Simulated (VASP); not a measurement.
# AlNi₃: Hubbard U by linear response

AlNi₃, Pm-3m (no. 221), 32 atoms in the cell. PBEsol, linear-response Hubbard U; PAW potentials Ni, Al (PBE set).

Shifted element: Ni; Shifted shell (l): 2; Cell repeated: 2 × 2 × 2; Shifts (eV): -0.2, 0.2.

## Input

INCAR.step1:
```
SYSTEM = AlNi3
PREC     = Accurate       ! precision mode
ENCUT    = 600            ! plane-wave cutoff, eV
EDIFF    = 1E-7           ! SCF threshold, eV
NELM     = 200            ! most SCF steps
ALGO     = Normal         ! electronic algorithm
ISMEAR   = 1              ! smearing method
SIGMA    = 0.1            ! smearing width, eV
LREAL    = .False.        ! projectors in reciprocal space
LASPH    = .True.         ! aspherical terms in the spheres
LMAXMIX  = 4              ! l up to which the mixer works
LORBIT   = 11             ! projections on sites
LWAVE    = .True.         ! write WAVECAR
LCHARG   = .True.         ! write CHGCAR
GGA      = PS             ! functional
ISPIN    = 2              ! spin polarisation
MAGMOM   = 1.5 1.5 1.5 1.5 1.5 1.5 1.5 1.5 1.5 1.5 1.5 1.5 1.5 1.5 1.5 1.5 1.5 1.5 1.5 1.5 1.5 1.5 1.5 1.5 0 0 0 0 0 0 0 0 ! initial moments
AMIX     = 0.2          
BMIX     = 1E-4         
AMIX_MAG = 0.8          
BMIX_MAG = 1E-4          
```

INCAR.step2, as INCAR.step1 but for:
```
- LWAVE = .True.
- LCHARG = .True.
+ LWAVE = .False.
+ LCHARG = .False.
+ LDAU = .True.
+ LDAUTYPE = 3
+ LDAUL = 2 -1 -1
+ LDAUU = -0.2 0 0
+ LDAUJ = -0.2 0 0
+ LDAUPRINT = 1
+ ISTART = 1
+ ICHARG = 11
```

INCAR.step3, as INCAR.step2 but for:
```
- ICHARG = 11
+ ICHARG = 1
```

INCAR.step4, as INCAR.step3 but for:
```
- LDAUU = -0.2 0 0
- LDAUJ = -0.2 0 0
- ICHARG = 1
+ LDAUU = 0.2 0 0
+ LDAUJ = 0.2 0 0
+ ICHARG = 11
```

INCAR.step5, as INCAR.step4 but for:
```
- ICHARG = 11
+ ICHARG = 1
```

KPOINTS:
```
Automatic mesh
0
Gamma
  5 5 5
  0 0 0
```

POSCAR:
```
AlNi3
1.0
    7.0461094534      0.0000000000      0.0000000000
    0.0000000000      7.0461094534      0.0000000000
    0.0000000000      0.0000000000      7.0461094534
Ni Ni Al
1 23 8
Direct
    0.2500000000      0.2500000000      0.0000000000
    0.2500000000      0.2500000000      0.5000000000
    0.2500000000      0.7500000000      0.0000000000
    0.2500000000      0.7500000000      0.5000000000
    0.7500000000      0.2500000000      0.0000000000
    0.7500000000      0.2500000000      0.5000000000
    0.7500000000      0.7500000000      0.0000000000
    0.7500000000      0.7500000000      0.5000000000
    0.2500000000      0.0000000000      0.2500000000
    0.2500000000      0.0000000000      0.7500000000
    0.2500000000      0.5000000000      0.2500000000
    0.2500000000      0.5000000000      0.7500000000
    0.7500000000      0.0000000000      0.2500000000
    0.7500000000      0.0000000000      0.7500000000
    0.7500000000      0.5000000000      0.2500000000
    0.7500000000      0.5000000000      0.7500000000
    0.0000000000      0.2500000000      0.2500000000
    0.0000000000      0.2500000000      0.7500000000
    0.0000000000      0.7500000000      0.2500000000
    0.0000000000      0.7500000000      0.7500000000
    0.5000000000      0.2500000000      0.2500000000
    0.5000000000      0.2500000000      0.7500000000
    0.5000000000      0.7500000000      0.2500000000
    0.5000000000      0.7500000000      0.7500000000
    0.0000000000      0.0000000000      0.0000000000
    0.0000000000      0.0000000000      0.5000000000
    0.0000000000      0.5000000000      0.0000000000
    0.0000000000      0.5000000000      0.5000000000
    0.5000000000      0.0000000000      0.0000000000
    0.5000000000      0.0000000000      0.5000000000
    0.5000000000      0.5000000000      0.0000000000
    0.5000000000      0.5000000000      0.5000000000
```

Commands (each step's output is kept before the next begins):
```
cat potpaw_PBE.64/Ni/POTCAR potpaw_PBE.64/Ni/POTCAR potpaw_PBE.64/Al/POTCAR > POTCAR
cp INCAR.step1 INCAR
mpirun -np 4 vasp_std > vasp.out
cp CHGCAR CHGCAR.0
cp WAVECAR WAVECAR.0
cp INCAR.step2 INCAR
mpirun -np 4 vasp_std > vasp.out
cp CHGCAR.0 CHGCAR
cp WAVECAR.0 WAVECAR
cp INCAR.step3 INCAR
mpirun -np 4 vasp_std > vasp.out
cp CHGCAR.0 CHGCAR
cp WAVECAR.0 WAVECAR
cp INCAR.step4 INCAR
mpirun -np 4 vasp_std > vasp.out
cp CHGCAR.0 CHGCAR
cp WAVECAR.0 WAVECAR
cp INCAR.step5 INCAR
mpirun -np 4 vasp_std > vasp.out
```

## Result

- U (eV): 5.3
- Bare response (electrons/eV): 0.802
- Relaxed response (electrons/eV): 0.152

Electrons in the shifted shell, density kept fixed:

| Shift (eV) | Electrons |
|---|---|
| -0.20 | 8.220 |
| 0.00 | 8.394 |
| 0.20 | 8.541 |

Electrons in the shifted shell, density relaxed:

| Shift (eV) | Electrons |
|---|---|
| -0.20 | 8.364 |
| 0.00 | 8.394 |
| 0.20 | 8.425 |

Limits: The slopes are limited by the printed digits (0.001 electrons) and by how far each density was converged; images of the shifted atom lie 7.0 Å apart; one step of the last printed digit moves U by about 0.1 eV.

VASP 6.6.1 took 3006 s on 4 cores (AMD EPYC 9R45 (Zen 5)), a shared host.
